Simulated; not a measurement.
# MnCl$_{2}$ in the program, relaxation

The input file (plane waves):

```yaml
crystal:
  lattice:
    - [6.07359949, 0.0, 0.0]
    - [0.0, 6.07359949, 0.0]
    - [0.0, 0.0, 3.99249081]
  atoms:
    - { symbol: Mn, position: [0.0, 0.0, 0.0], spin: 5.0 }
    - { symbol: Mn, position: [0.5, 0.5, 0.5], spin: -5.0 }
    - { symbol: Cl, position: [0.304, 0.304, 0.0] }
    - { symbol: Cl, position: [0.696, 0.696, 0.0] }
    - { symbol: Cl, position: [0.804, 0.196, 0.5] }
    - { symbol: Cl, position: [0.196, 0.804, 0.5] }
kpoints:
  mp_grid: { grid: [4, 4, 6], shift: [0, 0, 0] }
magnetization:
  spin_polarized: true
scf:
  occupations: { method: gaussian, width: 0.0231 }
  lower_state_search: "off"
hamiltonian:
  pseudopotentials: { kind: paw }
  xc: pbe
basis:
  ecutwfc: 420
  fft_grid_basis: typed
relax:
  max_steps: 80
  cell: { p_target: 0.0 }
output:
  forces: true
  stress: true
  eigenvalues: true
  bader: true
  populations: true
  elf: true
  write_potential: true
  volumetric_format: npy
  dos:
    e_range: [-12, 8]
    de: 0.05
    projected: { site_lists: { Cl: [Cl], Mn: [Mn] } }
  write_density: true
checkpoint:
  read: saved_state
```

Run with:

```bash
dft run input.yaml --threads 2 --pin off --max-ram 4096MiB --backend cpu --events-out ev --progress --plain --runs-dir out
```

Origin of the cell: a known structure type with other elements, at an estimated volume, so it need not be a known compound.

The saved state is a converged single point of the same cell, with its larger moments on Mn1 up, Mn2 down.

Excerpt of the output:

```
SCF iter   1: F=—  HF=-12121.842183 eV  Δρ=1.54e-3  dr2=1.10e-3  dr2_m=1.31e-4  M=0.000 μB ∫|m|=9.560 μB
SCF iter   2: F=—  HF=-12121.865189 eV  Δρ=1.07e-3  dr2=4.39e-4  dr2_m=4.02e-5  M=0.000 μB ∫|m|=9.558 μB
SCF iter   3: F=—  HF=-12121.885653 eV  Δρ=3.45e-4  dr2=5.53e-5  dr2_m=5.28e-6  M=0.000 μB ∫|m|=9.558 μB
SCF iter   4: F=—  HF=-12121.888195 eV  Δρ=3.70e-5  dr2=4.15e-6  dr2_m=1.42e-7  M=0.000 μB ∫|m|=9.558 μB
SCF iter   5: F=—  HF=-12121.888202 eV  Δρ=1.72e-5  dr2=1.12e-6  dr2_m=1.77e-8  M=0.000 μB ∫|m|=9.558 μB
SCF iter   6: F=—  HF=-12121.888203 eV  Δρ=1.36e-5  dr2=7.63e-7  dr2_m=1.16e-8  M=0.000 μB ∫|m|=9.558 μB
SCF iter   7: F=—  HF=-12121.888205 eV  Δρ=4.36e-6  dr2=1.24e-7  dr2_m=2.14e-9  M=0.000 μB ∫|m|=9.558 μB
SCF iter   8: F=-12121.888205 eV  HF=-12121.888205 eV  Δρ=1.55e-6  dr2=2.12e-8  dr2_m=1.04e-10  M=0.000 μB ∫|m|=9.558 μB
relax step   1: F+E_penalty+E_count = -12121.888205 eV  Δ(F+E_penalty+E_count) = +0.000e0 eV  max|allowed force component| = 4.075e-2 eV/Å  Δτ_max = 0.0000 Å  P = -3.323 GPa  Ω = 147.277 Å³ […]
relax step   2: F+E_penalty+E_count = -12122.047292 eV  Δ(F+E_penalty+E_count) = -1.591e-1 eV  max|allowed force component| = 6.186e-2 eV/Å  Δτ_max = 0.0273 Å  P = -0.567 GPa  Ω = 136.752 Å³ […]
relax step   3: F+E_penalty+E_count = -12122.055033 eV  Δ(F+E_penalty+E_count) = -7.741e-3 eV  max|allowed force component| = 1.517e-2 eV/Å  Δτ_max = 0.0095 Å  P = +0.243 GPa  Ω = 134.746 Å³ […]
relax step   4: F+E_penalty+E_count = -12122.057313 eV  Δ(F+E_penalty+E_count) = -2.279e-3 eV  max|allowed force component| = 1.652e-2 eV/Å  Δτ_max = 0.0035 Å  P = +0.096 GPa  Ω = 135.537 Å³ […]
relax step   5: F+E_penalty+E_count = -12122.057750 eV  Δ(F+E_penalty+E_count) = -4.372e-4 eV  max|allowed force component| = 1.100e-3 eV/Å  Δτ_max = 0.0063 Å  P = +0.013 GPa  Ω = 135.968 Å³ […]
relax step   6: F+E_penalty+E_count = -12122.056083 eV  Δ(F+E_penalty+E_count) = +1.667e-3 eV  max|allowed force component| = 1.024e-3 eV/Å  Δτ_max = 0.0000 Å  P = +0.016 GPa  Ω = 135.968 Å³  stress off target by 2.23e-2 GPa […]
SCF 6 converged in 7 iterations: F = -12122.056083 eV  dr2 = 3.85e-11
basis re-selected at this cell: Δ(F+E_penalty+E_count) = +1.667e-3 eV, ΔP = +0.003 GPa vs the last step (what re-selecting the basis moved, of the pressure what is left beyond the Pulay corre […]
SCF converged after 7 iterations
Magnetization: 0.0000 μB (29.0000 up, 29.0000 down)
Absolute magnetization: 9.4624 μB (∫|ρ↑−ρ↓|, with the PAW one-centre terms)
Spin contamination: 4.8802 ħ² per cell (⟨S²⟩ above its minimum at these occupations)
Per-site moments (μB) at R_I (Å): [(4.302528, 1.036406), (-4.302528, 1.036406), (-0.037674, 1.036406), (-0.037674, 1.036406), (0.037673, 1.036406), (0.037673, 1.036406)]
Free energy (F): -12122.056083 eV
Harris-Foulkes:  -12122.056083 eV  (|F-HF|=0.00e0)
Internal energy: -12122.056083 eV  (E = F + TS)
E sigma→0 (E₀):  -12122.056083 eV
Fermi energy:    5.844222 eV
--- Per-component energies (eV) ---
  E_band       = -809.738866
  E_kinetic    = 1240.723001
  E_local      = -6686.364765  (includes V_loc(G=0)·N_el)
  E_nonlocal   = 622.357602
  E_hartree    = 2696.189723
  E_xc         = -648.184034
  E_vxc        = -768.740166  (∫ρ·V_xc dr)
  E_paw        = -5253.916285  (= ΣΔE_a)
  E_vpaw       = -610.094757  (= ΣTr[D̂ρ^β])
  E_aug_tail   = 0.000336  (compensation charges beyond the density's cutoff)
  E_ewald      = -4092.861662
  E_smearing   = -0.000000  (= −TS)
  Σ components = -12122.056083   (vs F -12122.056083, Δ=0.00e0)
--- Forces (eV/Å), atoms counted from 1 ---
  atom   1  Mn    -0.000000     0.000000     0.000000
  atom   2  Mn    -0.000000     0.000000     0.000000
  atom   3  Cl     0.001023     0.001023     0.000000
  atom   4  Cl    -0.001023    -0.001023    -0.000000
  atom   5  Cl     0.001024    -0.001024     0.000000
  atom   6  Cl    -0.001024     0.001024    -0.000000
  max |Σ_I F_I| component: 8.67e-19 eV/Å
--- Stress (GPa, compression-positive) ---
        0.013166       0.000013       0.000000
        0.000013       0.013166       0.000000
        0.000000       0.000000       0.022290
  P = ⅓ Tr σ = 0.0162 GPa (0.162 kbar)
--- Relaxed structure (5 steps of the walk, 5 accepted, 1 SCFs on fresh bases) ---
  F+E_penalty+E_count = -12122.056083 eV   max|allowed force component| = 1.024e-3 eV/Å   (the final SCF, on the basis selected at the relaxed cell)
  cell:  # Å, volume = 135.9681 Å³
    - [6.032334, -1.077e-6, 0.0]
    - [-1.077e-6, 6.032334, 0.0]
    - [0.0, 0.0, 3.736510]
  atoms:
    - { symbol: Mn, position: [1.428e-19, 0.0, 0.0] }
    - { symbol: Mn, position: [0.500000, 0.500000, 0.500000] }
    - { symbol: Cl, position: [0.303076, 0.303076, 0.0] }
    - { symbol: Cl, position: [0.696924, 0.696924, 0.0] }
    - { symbol: Cl, position: [0.803076, 0.196924, 0.500000] }
    - { symbol: Cl, position: [0.196924, 0.803076, 0.500000] }
--- Löwdin populations: 6 sites ---
  site symbol       q [e]    m [muB]
     0     Mn     13.8449     4.5852
     1     Mn     13.8449    -4.5852
     2     Cl      7.5151    -0.0567
     3     Cl      7.5151    -0.0567
     4     Cl      7.5151     0.0567
     5     Cl      7.5151     0.0567
  spilling = 0.004306 (of n_electrons = 58.000000)
--- Bader charges: 6 sites ---
  site symbol  charge [e]  shift [e]    m [muB]
     0     Mn      1.3565     0.0014     4.4988
     1     Mn      1.3565     0.0014    -4.4988
     2     Cl     -0.6783     0.0007    -0.0726
     3     Cl     -0.6782     0.0007    -0.0726
     4     Cl     -0.6783     0.0007     0.0726
     5     Cl     -0.6783     0.0007     0.0726
  estimated error of the sums over rays = 4.4e-4 e
```

Before:

Space group P4_2/mnm (No. 136); the run's cell has a = 6.074 Å, b = 6.074 Å, c = 3.992 Å, α = 90.00°, β = 90.00°, γ = 90.00°. Shortest distances: Cl–Mn 2.61 Å, Cl–Cl 3.37 Å.

The relaxed structure.

Space group P4_2/mnm (No. 136); the run's cell has a = 6.032 Å, b = 6.032 Å, c = 3.737 Å, α = 90.00°, β = 90.00°, γ = 90.00°. Shortest distances: Cl–Mn 2.51 Å, Cl–Cl 3.36 Å.

```
Free energy lowered by                                  : 28.0 meV/atom
Volume change                                           : -7.68 %
Final pressure                                          : 0.02 GPa
Relaxation steps listed                                 : 6
Gap on the mesh                                         : 1.83 eV
Site moments at the end (small spheres, which read low) : Mn1 +4.3, Mn2 -4.3 μB
Total moment                                            : 0.00 μB
```

Caveats: the relaxation held the start's symmetry, so the end may be a saddle point.

It ran for 54 s on 2 threads of Intel(R) Xeon(R) 6975P-C (Granite Rapids), on a shared host, peak memory 0.66 GiB, from a saved density.
